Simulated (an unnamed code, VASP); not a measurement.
**Two plane-wave programs on ZnF2**

```xyz
3
Lattice="4.0393 0.2550 0.0000 -0.8419 3.9588 0.0000 0.0000 0.0000 23.8000" Properties=species:S:1:pos:R:3 pbc="T T T"
Zn    1.5987    2.1069    7.0000
F     0.1994    3.1687    7.0000
F     2.9980    1.0451    7.0000
```

Alike in both runs: functional PBE; k mesh 6 × 6 × 1; occupations gaussian, width 0.02 eV; no spin polarisation.

The unnamed code relaxed the structure, and its values are those at the end. VASP's run is a single point on that final structure, the one shown.

```csv
,VASP,unnamed code
version,VASP 6.6.1,unnamed code
potentials or method,"VASP PAW PBE potentials, release 64 (Zn, F)","scalar-relativistic, plane waves, PAW"
plane-wave cutoff (eV),520,420
valence electrons in the cell,26,26
```

```tsv
	VASP	unnamed code	unnamed code less VASP
gap on the k mesh at the Fermi level (eV)	3.87	3.90	+0.029
least direct gap on the mesh (eV)	4.29	4.33	+0.035
rms of the force components (eV/Å)	0.120	0.000	-0.1200
```

The unnamed code warned: «xc_potential_rough_in_thin_density».

Cost of the runs:

- unnamed code: 35 s of wall time on 1 thread of an Arm Neoverse V2, started by `dft run input.yaml --threads 1 --pin off --max-ram 2048MiB --backend cpu --events-out ev --progress --plain --runs-dir out`.

Each time is that of a single run on a shared host, so it is rough. The unnamed code's time covers its whole relaxation, of 6 steps. The unnamed code was a development build. These times show the scale of the cost.
